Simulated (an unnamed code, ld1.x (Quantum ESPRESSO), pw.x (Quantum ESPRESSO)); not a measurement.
**From atom to crystal: ultrasoft potential for aluminium (Al)**

```
Element                 : Al
Generator               : ld1.x (Quantum ESPRESSO) 7.5
Type                    : ultrasoft
Functional              : PBE
Relativity              : scalar-relativistic
Frozen core             : [Ne]
Valence charge          : 3
Reference configuration : 3s2 3p1
Partial waves           : 3s (bound): rcut 1.90, rcutus 2.55 bohr; 3s channel at 0.8 Ry: rcut 1.90, rcutus 2.55 bohr; 3p (bound): rcut 2.10, rcutus 2.75 bohr; 3p channel at 1.8 Ry: rcut 2.10, rcutus 2.75 bohr
Local potential         : all-electron potential smoothed inside 2.40 bohr (lloc = -1)
Core correction         : Bessel-smoothed model core, default radius (core density twice the valence density)
Augmentation charge     : PSQ, radius 1.95 bohr
```

Atomic tests: cutoffs needed: 6 Ry and 8 Ry (the cutoffs (Ry, on a coarse ladder) from which the occupation-weighted sum of valence levels, in a spherical-Bessel basis at the reference potential, stays within 10 and 1 mRy of its value at 400 Ry); ghost test: no extra level below or beside the all-electron valence levels (s, p, d, f tested) (spherical-Bessel basis up to 400 Ry, 20 bohr box); largest excitation error: -5.5 meV (all-electron minus pseudo) for 3s0 3p3, out of 7 test configurations.

Crystal test: bcc Al in pw.x 7.5, no spin, 14³ k-points, Fermi–Dirac smearing 0.01 Ry, cutoffs 40/320 Ry. The reference is all-electron LAPW (unnamed code) with the same functional, mesh and smearing; V0 and B0 come from Birch–Murnaghan fits to the pressures at five volumes. Errors are pseudo minus all-electron; Δ is the rms difference of the E(V) curves that follow from these fits, minima aligned, over ±6 % about the mean V0. Mesh and smearing are coarse, so the numbers serve the comparison and aren't converged zero-temperature values; the lattice is a test structure that the element need not adopt.

| V (Å³/atom) | P all-electron (GPa) | P pseudo (GPa) |
| --- | --- | --- |
| 16.098 | 4.02 | 8.73 |
| 16.521 | 1.91 | 6.25 |
| 16.945 | 0.07 | 4.07 |
| 17.369 | -1.53 | 2.16 |
| 17.792 | -2.94 | 0.47 |

All-electron: a0 = 3.237 Å (V0 = 16.96 Å³/atom), B0 = 68.4 GPa.

Pseudopotential: mean pressure error (GPa): +4.03. The pressure does not cross zero within the volumes sampled, so no fit is given. This is a poor potential for the solid.

At the middle volume, how do free energy and pressure move when the wave cutoff is lowered (ecutrho held at 320 Ry)?

```
cutoff (Ry)  shift of F (meV/atom)  shift of P (GPa)
         18                   +0.4             -0.01
         24                   +0.1             +0.00
         32                   +0.0             -0.00
```

The run at the middle volume (104 k-points, 6 iterations) took about 5.3 s on one core of a shared host (Neoverse-V1, 32 threads, 247 GiB, load 10).
